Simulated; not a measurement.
## TiS₂: from a trial structure to a relaxed crystal

Level of theory: DFT PBE, scalar-relativistic, plane waves, PAW. Cutoff 420 eV, Γ-centred k mesh, Gaussian smearing, no spin polarisation in the final step.

A relaxed cell is given with its space group left out.

```
CELL_PARAMETERS angstrom
5.24632 0.00000 0.00000
0.00000 5.24632 0.00000
0.00000 0.00000 5.24632
ATOMIC_POSITIONS crystal
Ti 0.00000 0.00000 0.00000
Ti 0.50000 0.50000 0.50000
S 0.25000 0.25000 0.25000
S 0.25000 0.75000 0.75000
S 0.75000 0.75000 0.25000
S 0.75000 0.25000 0.75000
```

Energies over the elements count from the elements' standard structures at the same level, with no empirical corrections.

(1) What space group does it have?

(2) How far does it lie from the elements in energy?

(3) Is it a metal?

Results:

(1) Pn-3m (No. 224). Conventional cell: a = 5.246 Å. Ti has 4 S at 2.27 Å; S is coordinated by 2 Ti at 2.27 Å.

(2) -0.907 eV/atom.

(3) No, the gap on the 8×8×8 mesh is 0.54 eV.

The final run used a 8×8×8 mesh on its 6-atom cell and 0.02 eV smearing. The cell came from a trial start, so TiS₂ may not exist in this structure.

Cost: 3 runs of about 0.73 core-minutes in all, on Arm Neoverse V2 (shared hosts).